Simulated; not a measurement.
**LiCl, single run**

The command:

```bash
dft run input.yaml --threads 1 --pin off --max-ram 2560MiB --backend cpu --events-out ev --progress --plain --runs-dir out
```

Input:

```yaml
crystal:
  lattice:
    - [0.00458968, 2.40100943, 2.36169266]
    - [2.40120352, 0.01248373, 2.35379762]
    - [2.41523298, 2.40714485, -0.00154673]
  atoms:
    - { symbol: Li, position: [0.995762, 0.988107, 0.020472] }
    - { symbol: Cl, position: [0.472891, 0.512728, 0.475275] }
kpoints:
  mp_grid: { grid: [6, 7, 6], shift: [0.5, 0.0, 0.5] }
magnetization:
  spin_polarized: false
scf:
  occupations: { method: fermi_dirac }
  max_iter: 80
hamiltonian:
  pseudopotentials: { kind: paw }
  xc: r2scan
basis:
  ecutwfc: 500
  ecutrho_ratio: 0
output:
  forces: true
  stress: true
  eigenvalues: true
```

Origin of the cell: a known structure type with other elements, at an estimated volume, so it need not be a known compound.

Output:

```
Error: invalid value for `basis.ecutrho_ratio`: must be in [1, 1024]; got 0
```

Task: What went wrong?

Result: It holds a density cutoff below four times the waves': `basis.ecutrho_ratio` typed as 0. The program refused the input.

Run time: the run behind this (2 atoms in its input) lasted 0.08 s of wall time on one thread of Arm Neoverse V1. The host was shared, and the program was a development build.
